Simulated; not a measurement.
Input, command and steps of a relaxation.

```yaml
crystal:
  lattice:
    - [0.0, 2.9246048612, 2.9246048612]
    - [2.9246048612, 0.0, 2.9246048612]
    - [2.9246048612, 2.9246048612, 0.0]
  atoms:
    - { symbol: Be, position: [0.5, 0.5, 0.5] }
    - { symbol: Be, position: [0.25, 0.25, 0.25] }
    - { symbol: Be, position: [0.75, 0.75, 0.75] }
    - { symbol: S, position: [0.0, 0.0, 0.0] }
basis:
  ecutwfc: 420
kpoints:
  mp_grid: { grid: [6, 6, 6] }
hamiltonian:
  xc: pbe
scf:
  occupations: { method: gaussian, width: 0.1 }
  lower_state_search: "off"
output:
  forces: true
  stress: true
  eigenvalues: true
relax:
  adjacent_minimum: "off"
  f_tol: 0.04
  max_steps: 70
  cell: { stress_tol: 0.4 }
```

```bash
dft run input.yaml --threads 1 --pin off --max-ram 2560MiB --backend cpu --events-out ev --progress --plain --runs-dir out
```

Method: DFT PBE, scalar-relativistic, plane waves, PAW.

Of 4 frames 4 are shown, positions in Å and forces in eV/Å; the SCF threshold varies from step to step. Steps run on the plane waves of an earlier cell, with a Pulay correction in the pressure. The basis is chosen afresh for the last frame, the zero of the energies, and at times for earlier ones too; energy and pressure step there, also at an unchanged geometry.

```xyz
4
Lattice="0.0000 2.9246 2.9246 2.9246 0.0000 2.9246 2.9246 2.9246 0.0000" Properties=species:S:1:pos:R:3:forces:R:3 pbc="T T T" step=1 free_energy_over_end_meV_per_atom=52.80 pressure_GPa=-8.80
Be    2.9246    2.9246    2.9246    0.0000    0.0000    0.0000
Be    1.4623    1.4623    1.4623    0.0000    0.0000    0.0000
Be    4.3869    4.3869    4.3869    0.0000    0.0000    0.0000
S     0.0000    0.0000    0.0000    0.0000    0.0000    0.0000
4
Lattice="0.0000 2.7940 2.7940 2.7940 0.0000 2.7940 2.7940 2.7940 0.0000" Properties=species:S:1:pos:R:3:forces:R:3 pbc="T T T" step=2 free_energy_over_end_meV_per_atom=0.17 pressure_GPa=-0.84
Be    2.7940    2.7940    2.7940    0.0000    0.0000    0.0000
Be    1.3970    1.3970    1.3970    0.0000    0.0000    0.0000
Be    4.1911    4.1911    4.1911    0.0000    0.0000    0.0000
S     0.0000    0.0000    0.0000    0.0000    0.0000    0.0000
4
Lattice="0.0000 2.7816 2.7816 2.7816 0.0000 2.7816 2.7816 2.7816 0.0000" Properties=species:S:1:pos:R:3:forces:R:3 pbc="T T T" step=3 free_energy_over_end_meV_per_atom=-0.15 pressure_GPa=0.19
Be    2.7816    2.7816    2.7816    0.0000    0.0000    0.0000
Be    1.3908    1.3908    1.3908    0.0000    0.0000    0.0000
Be    4.1724    4.1724    4.1724    0.0000    0.0000    0.0000
S     0.0000    0.0000    0.0000    0.0000    0.0000    0.0000
4
Lattice="0.0000 2.7816 2.7816 2.7816 0.0000 2.7816 2.7816 2.7816 0.0000" Properties=species:S:1:pos:R:3:forces:R:3 pbc="T T T" step=4 free_energy_over_end_meV_per_atom=0.00 pressure_GPa=0.17
Be    2.7816    2.7816    2.7816    0.0000    0.0000    0.0000
Be    1.3908    1.3908    1.3908    0.0000    0.0000    0.0000
Be    4.1724    4.1724    4.1724    0.0000    0.0000    0.0000
S     0.0000    0.0000    0.0000    0.0000    0.0000    0.0000
```

The start puts this composition into another compound's structure type, which needn't suit it. At the end the space group is Fm-3m (tolerance 0.05 Å).

The run took 3.1 s on 1 thread of Arm Neoverse V1, with other jobs on the host, peak memory 0.28 GiB.

The k mesh is coarse.